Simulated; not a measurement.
Relaxing tungsten (omega (AlB2-type))

Method: DFT, revPBE, plane waves (420 eV) with PAW, scalar-relativistic. The PAW files were generated under PBE, with cores re-solved for the functional.

k-point mesh 8×8×11, Fermi-Dirac smearing 0.1 eV, no spin polarisation. Cell and atoms relax.

Starting structure:

```
W
1.0
     4.47401    0.00000    0.00000
    -2.23700    3.87460    0.00000
     0.00000    0.00000    2.74257
W
3
Direct
  0.00000 0.00000 0.00000
  0.33333 0.66667 0.50000
  0.66667 0.33333 0.50000
```

Q: What cell does the relaxation end in?

A: P6/mmm with a = 4.701 Å, c = 2.618 Å (c/a = 0.557); 16.70 Å³ per atom against 15.85 at the start (5.4 %).

Q: How much energy does the relaxation gain?

A: 175.0 meV per atom.

Path of the relaxation (the plane waves are chosen anew near the end, which can shift the energy a little):

```tsv
step	E − E(final) (meV/atom)	V (Å³/atom)	P (GPa)	max force (eV/Å)
0	174.97	15.847	16.11	0.000
1	26.71	17.138	-6.76	0.000
2	4.44	16.959	-4.01	0.000
3	0.52	16.710	-0.05	0.000
4	0.44	16.701	0.05	0.000
5	0.44	16.704	0.00	0.000
6	0.00	16.704	-0.01	0.000
```

The revPBE relaxation behind this (3 atoms in its input) needed 14 s on 2 threads of Arm Neoverse V1. The host was shared with other jobs. The program was a development build.
